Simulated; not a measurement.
Run, CdBr₂

input.yaml

```yaml
crystal:
  lattice:
    - [3.995929, 0.0, 0.0]
    - [-1.997965, 3.460584, 0.0]
    - [-1.997965, 1.153528, 6.561492]
  atoms:
    - { symbol: Cd, position: [0.0, 0.0, 0.0] }
    - { symbol: Br, position: [0.255, 0.745, 0.765] }
    - { symbol: Br, position: [0.745, 0.255, 0.235] }
  symmetry: { tolerance: 0.0003 }
kpoints:
  mp_grid: { grid: [8, 8, 8], shift: [0, 0, 0] }
  band_path:
    path:
      - [0.0, 0.0, 0.0]
      - [0.0, 0.0, 0.5]
      - [0.62545798, -0.31272899, 0.18727101]
      - [0.68727101, -0.37454202, -0.18727101]
      - [0.5, 0.0, 0.0]
      - [0.0, 0.0, 0.0]
      - [0.68727101, -0.34363551, -0.34363551]
      - [0.65636449, -0.34363551, 0.0]
      - [0.5, -0.5, 0.0]
      - [0.0, 0.0, 0.0]
    npoints: 6
magnetization:
  spin_polarized: false
scf:
  occupations: { method: fermi_dirac }
  lower_state_search: "off"
  max_iter: 200
hamiltonian:
  pseudopotentials: { kind: paw }
  xc: pbe
basis:
  ecutwfc: 420
  fft_grid_basis: typed
output:
  forces: true
  stress: true
  eigenvalues: true
  bader: true
  populations: true
  elf: true
  write_potential: true
  volumetric_format: npy
  dos:
    e_range: [-12, 8]
    de: 0.05
    projected: { site_lists: { Br: [Br], Cd: [Cd] } }
checkpoint:
  read: saved_state
```

The run starts from an earlier solution of this cell. 

Excerpt of what it printed:

```
Warning: crystal.lattice misses the space group found at crystal.symmetry.tolerance 3.0e-4 in a digit that the deck types, which is why this is a warning: making the lattice exact moves one of its numbers by a whole unit of that number's last typed decimal, or more. The operation that it misses by the most changes a squared length by the fraction 4.14e-6.
Pseudopotentials: kind: paw
Pseudopotential: Cd, paw, valence charge 20, recommended cutoff 420 eV (normal), Cd.paw
Pseudopotential: Br, paw, valence charge 7, recommended cutoff 420 eV (normal), Br.paw
Functional definition: PBE
  exchange = pbe_x(kappa = kappa, mu = beta*pi^2/3)
  correlation = pbe_c(beta = beta)
Crystal: 3 atoms, lattice volume = 90.734 Å³
Basis set: ecut = 420 eV, 1779 PW (Γ), exchange–correlation on 54×54×96 points (8 copies of the dense FFT grid, shifted against one another)
Bands: 21, of which v1, the nominal top of the filled ones, is band 17 counted from 1 (16 counted from 0)
Symmetry: 12 space group operations
Space group: R-3m (ITA 166), of the structure as read, at distance tolerance 1.3e-3 Å
k-points: 65 of 512
Initial density: read from a saved state, or passed on in memory by an earlier SCF of this step, an earlier step, the calling program or the single point that the run made first
Functional: x = pbe(κ = 0.804, μ = 0.2195), c = pbe(β = 0.0667)
SCF iter   1: F=—  Δρ=2.64e-4  dr2=6.12e-5
SCF iter   2: F=—  Δρ=1.38e-4  dr2=2.35e-5
SCF iter   3: F=—  Δρ=5.56e-5  dr2=3.18e-6
SCF iter   4: F=—  Δρ=1.35e-5  dr2=1.83e-7
SCF iter   5: F=-13823.4362 eV  Δρ=2.99e-6  dr2=1.08e-8
Free energy (F): -13823.4362 eV
Harris-Foulkes:  -13823.4362 eV  (|F-HF|=3.76e-8)
Internal energy: -13823.4362 eV  (E = F + TS)
E sigma→0 (E₀):  -13823.4362 eV
Entropy (-TS):    0.0000 eV (-0.000 meV/atom)
Fermi energy:    5.3653 eV
--- Per-component energies (eV) ---
  E_band       = -585.3352
  E_kinetic    = 771.4196
  E_local      = -5445.0493  (includes V_loc(G=0)·N_el)
  E_nonlocal   = 175.7736
  E_hartree    = 2452.9846
  E_xc         = -704.7461
  E_vxc        = -427.5013  (∫ρ·V_xc dr)
  E_paw        = -8578.2939  (= ΣΔE_a)
  E_vpaw       = -565.9484  (= ΣTr[D̂ρ^β])
  E_aug_tail   = 0.0000  (compensation charges beyond the density's cutoff)
  E_ewald      = -2495.5247
  E_smearing   =  0.0000  (= −TS)
--- Stress (GPa, compression-positive) ---
        2.1710       0.0000       0.0000
        0.0000       2.1710       0.0000
        0.0000       0.0000       2.0464
  P = ⅓ Tr σ = 2.1294 GPa (21.294 kbar)
--- Bader charges: 3 sites ---
  site symbol  charge [e]  shift [e]
     0     Cd      0.9838     0.0011
     1     Br     -0.4919     0.0006
     2     Br     -0.4919     0.0006
```

Origin: a known structure type with other elements, at an estimated volume, so it need not be a known compound.

Time and hardware: the run behind this (3 atoms in its input) took 23 s on one thread (processor not recorded). The program was a development build.
